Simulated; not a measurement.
Input

```yaml
crystal:
  lattice:
    - [-2.0149752098, 2.4446104698, 1.7913569526]
    - [2.4446104698, -2.0149752098, 1.7913569526]
    - [4.1575466306, 4.1575466306, -1.004479187]
  atoms:
    - { symbol: Yb, position: [0.0410953, 0.9589047, 0.0] }
    - { symbol: Yb, position: [0.7089047, 0.2910953, 0.5] }
hamiltonian:
  xc: blyp
  pseudopotentials:
    kind: paw
    paw:
      Yb: "pseudopotentials/Yb.paw"
basis:
  ecutwfc: 420
  fft_grid_basis: typed
kpoints:
  mp_grid: { grid: [11, 11, 6], shift: [0, 0, 0] }
magnetization:
  spin_polarized: false
scf:
  occupations: { method: fermi_dirac, width: 0.1 }
  lower_state_search: "off"
output:
  stress: true
```

Terminal output

```
band count auto-derived: 30 (N_el = 48.0; filled up to band 24; 29 by the electrons, moments and atoms)
Engine: dft, x86_64-unknown-linux-gnu
Pseudopotentials: kind: paw
Pseudopotential: Yb, paw, valence charge 24, recommended cutoff 420 eV (normal) 
Functional definition: BLYP
  parameter beta = 0.0042
  parameter a = 0.04918
  parameter b = 0.132
  parameter c = 0.2533
  parameter d = 0.349
  exchange = b88_x(beta = beta)
  correlation = lyp_c(a = a, b = b, c = c, d = d)
Crystal: 2 atoms, lattice volume = 68.351 Å³
Basis set: ecut = 420 eV, 1315 PW (Γ), exchange–correlation on 50×50×80 points (8 copies of the dense FFT grid, shifted against one another)
Bands: 30, of which v1, the nominal top of the filled ones, is band 24 counted from 1 (23 counted from 0)
Symmetry: 4 space group operations
Space group: C2/c (ITA 15), of the structure as read, at distance tolerance 4.1e-5 Å
k-points: 204 of 726
Non-local potential: Yb, projectors of the file, l = 0: 3, l = 1: 2, l = 2: 2, l = 3: 3
PAW form: soft (Blöchl's): semilocal exchange-correlation on the pseudo side does not see the compensation charge
PAW frozen core: Yb, regenerated for the run's functional, and the local potential with it (the file was generated under x = pbe(κ = 0.804, μ = 0.2195149727645171), c = pbe(β = 0.06672455060314922))
PAW one-centre angular grid: Yb, 590 points (default); XC on 64 Gauss nodes
Initial density: superposition of atomic densities (neutral atoms: chi_scale 0, normalization atom), corrected by the library's trained network
Initial wavefunctions: pseudopotential atomic-orbital guess
Functional: x = b88, c = lyp
SCF iter   1: F=—  HF=-27636.690314 eV  |F-HF|=—  |Δ(HF+E_count)|=         —  Δρ=3.72e-3  dr2=7.07e-3  ethr=1.77e-3  ⟨swp⟩=5.5  Hψ=24129  notcnv=0
SCF iter   2: F=—  HF=-27636.681829 eV  |F-HF|=—  |Δ(HF+E_count)|=   8.48e-3  Δρ=2.52e-3  dr2=4.59e-3  ethr=1.47e-5  ⟨swp⟩=2.5  Hψ=13147  notcnv=0
SCF iter   3: F=—  HF=-27636.680959 eV  |F-HF|=—  |Δ(HF+E_count)|=   8.70e-4  Δρ=2.02e-3  dr2=3.94e-3  ethr=9.56e-6  ⟨swp⟩=1.2  Hψ=7206  notcnv=0
SCF iter   4: F=—  HF=-27636.680981 eV  |F-HF|=—  |Δ(HF+E_count)|=   2.16e-5  Δρ=1.24e-3  dr2=1.50e-3  ethr=8.21e-6  ⟨swp⟩=2.4  Hψ=9375  notcnv=0
SCF iter   5: F=—  HF=-27636.681137 eV  |F-HF|=—  |Δ(HF+E_count)|=   1.56e-4  Δρ=8.69e-5  dr2=3.52e-6  ethr=3.12e-6  ⟨swp⟩=2.7  Hψ=10491  notcnv=0
SCF iter   6: F=—  HF=-27636.681125 eV  |F-HF|=—  |Δ(HF+E_count)|=   1.15e-5  Δρ=4.45e-5  dr2=1.11e-6  ethr=7.33e-9  ⟨swp⟩=3.1  Hψ=15948  notcnv=0
SCF iter   7: F=—  HF=-27636.681123 eV  |F-HF|=—  |Δ(HF+E_count)|=   2.16e-6  Δρ=1.23e-5  dr2=6.67e-8  ethr=2.08e-10  ⟨swp⟩=4.7  Hψ=37092  notcnv=0
SCF iter   8: F=-27636.681123 eV  HF=-27636.681123 eV  |F-HF|=5.25e-8  |Δ(HF+E_count)|=   6.51e-8  Δρ=6.36e-6  dr2=1.42e-8  ethr=1.39e-10  ⟨swp⟩=6.0  Hψ=30038  notcnv=0
SCF 1 converged in 8 iterations: F = -27636.681123 eV  dr2 = 1.42e-8
SCF converged after 8 iterations
Free energy (F): -27636.681123 eV
Harris-Foulkes:  -27636.681123 eV  (|F-HF|=5.25e-8)
Internal energy: -27636.516630 eV  (E = F + TS)
E sigma→0 (E₀):  -27636.598877 eV
Entropy (-TS):   -0.164493 eV (-82.247 meV/atom)
Fermi energy:    11.741500 eV
--- Per-component energies (eV) ---
  E_band       = 44.984299
  E_kinetic    = 710.698982
  E_local      = -12347.697444  (includes V_loc(G=0)·N_el)
  E_nonlocal   = 1088.201463
  E_hartree    = 5374.212885
  E_xc         = -322.008184
  E_vxc        = -400.549541  (∫ρ·V_xc dr)
  E_paw        = -14758.244073  (= ΣΔE_a)
  E_vpaw       = 245.898415  (= ΣTr[D̂ρ^β])
  E_aug_tail   = 0.000006  (compensation charges beyond the density's cutoff)
  E_ewald      = -7381.712739
  E_core_change = 0.032475  (= ΣΔE_core)
  E_smearing   = -0.164493  (= −TS)
  E_closure    = 0.000000  (closes the sum)
  Σ components = -27636.681123   (vs F -27636.681123, Δ=0.00e0)
--- Stress (GPa, compression-positive) ---
        1.602916       0.032794       0.004985
        0.032794       1.602916       0.004985
        0.004986       0.004986       1.589444
  P = ⅓ Tr σ = 1.5984 GPa (15.984 kbar)
```

The BLYP equation of state behind this (2 atoms in its input) took 6.6 s of wall time on 2 threads of Intel Xeon 6975P-C (Granite Rapids). The host was shared, and the program was a development build.
